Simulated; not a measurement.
Sc₃RhC₄: from a trial structure to a relaxed crystal

Method: DFT r2SCAN, scalar-relativistic, plane waves, PAW. Cutoff 500 eV, Γ-centred k mesh, Gaussian smearing, no spin polarisation in the final step.

Sc₃RhC₄ was placed on the sites of a reported Tl3VS4 cell (I-43m, No. 217), with Rh in place of V, Sc in place of Tl, C in place of S, at a guessed volume.

```
Sc Rh C
1.0
    -2.93389    2.93389    2.93389
     2.93389   -2.93389    2.93389
     2.93389    2.93389   -2.93389
Sc Rh C
3 1 4
Direct
  0.00000 0.50000 0.50000
  0.50000 0.00000 0.50000
  0.50000 0.50000 0.00000
  0.00000 0.00000 0.00000
  0.33400 0.33400 0.33400
  0.66600 0.00000 0.00000
  0.00000 0.00000 0.66600
  0.00000 0.66600 0.00000
```

Cell and atoms relax at zero pressure; the relaxation can't lower the symmetry of the start. After a coarse first stage the cell is made exact in the group found at 0.06 Å.

Q: Describe the relaxed structure.

A: It keeps I-43m (No. 217). Conventional cell: a = 5.803 Å. Around Sc lie 4 C at 2.38 Å, 4 C at 2.77 Å, 2 Rh at 2.90 Å and 4 Sc at 2.90 Å; Rh has 4 C at 1.92 Å; C is coordinated by 1 Rh at 1.92 Å.

```xyz
8
Lattice="-2.9013 2.9013 2.9013 2.9013 -2.9013 2.9013 2.9013 2.9013 -2.9013" Properties=species:S:1:pos:R:3 pbc="T T T"
Sc    2.9013    0.0000    0.0000
Sc    0.0000    2.9013    0.0000
Sc    0.0000    0.0000    2.9013
Rh    0.0000    0.0000    0.0000
C     1.1089    1.1089    1.1089
C    -1.7924    1.7924    1.7924
C     1.7924    1.7924   -1.7924
C     1.7924   -1.7924    1.7924
```

Q: What are its volume, density and gap?

A: The volume per atom is 12.21 Å³, the density is 4.86 g/cm³ and the gap on the 10×10×10 mesh is 0 eV (a metal).

The final run used a 10×10×10 mesh on its 8-atom cell and 0.10 eV smearing. Symmetry constrained the relaxation, so the result can be a saddle point. The steps took about 100 core-seconds in all.

Cost: 3 runs of about 1.6 core-minutes in all, on Intel Xeon 6975P-C (Granite Rapids) (shared hosts).